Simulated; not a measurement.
# Hf4O3: start and end of a relaxation

This trial cell of Hf4O3 was written down by chemical analogy (P2/m, No. 10). Its size is a guess.

start.xyz

```xyz
7
Lattice="5.2500 0.0000 0.0000 0.0000 3.2500 0.0000 0.0000 0.0000 5.6300" Properties=species:S:1:pos:R:3 pbc="T T T"
Hf    1.3125    0.0000    1.8765
Hf    3.9375    0.0000    3.7535
Hf    1.3125    1.6250    4.6915
Hf    3.9375    1.6250    0.9385
O     2.6250    0.0000    0.0000
O     0.0000    0.0000    0.0000
O     0.0000    1.6250    2.8150
```

The calculation used DFT PBE, scalar-relativistic, plane waves, PAW. Cutoff 420 eV, Gaussian smearing, Γ-centred meshes. Cell and atoms relax first on a coarse mesh, the cell is then made exact in the group found at 0.06 to 0.08 Å, and last on a converged mesh; the steps can't lower the symmetry of their start. No spin polarisation.

end.xyz

```xyz
7
Lattice="5.2721 0.0000 0.0000 0.0000 3.2114 0.0000 -0.0158 0.0000 5.6668" Properties=species:S:1:pos:R:3 pbc="T T T"
Hf    1.4176    0.0000    3.7194
Hf    3.8387    0.0000    1.9473
Hf    1.3427    1.6057    0.8819
Hf    3.9135    1.6057    4.7849
O     2.6360    0.0000    0.0000
O     0.0000    0.0000    0.0000
O    -0.0079    1.6057    2.8334
```

The symmetry stays P2/m (No. 10). The volume per atom stays near 13.7 Å³. The shortest distance goes from 2.29 Å (Hf–O) to 2.24 Å (Hf–O). The end is written in a standard setting, so origin, axes and order of atoms can differ from the start's.

| Item | Value |
| --- | --- |
| Volume per atom | 13.71 Å³ |
| Density | 13.19 g/cm³ |
| Energy over the elements | −1.96 eV/atom |
| Gap on the 6×10×6 mesh of the 7-atom cell | 0 eV (a metal) |

Energies over the elements count from the elements' standard structures at the same level (O₂ as a molecule), with no fitted energy shifts.

The last run used Gaussian smearing of 0.10 eV. These runs have no spin–orbit coupling, which can matter for Hf. Symmetry constrained the relaxation, so the result can be a saddle point. Another cell of the same search, in P-42m, lies 51 meV/atom lower, so this cell isn't the stable form at this level.

Run times: 3 of the runs behind this (PBE cell relaxation; inputs of 7 atoms) took 66 s to 8.4 min of wall time each, on one thread of Arm Neoverse V2. Launch command: `dft run input.yaml --threads 1 --pin off --max-ram 2560MiB --backend cpu --events-out ev --progress --plain --runs-dir out`. The hosts were shared with other jobs. The program was a development build.
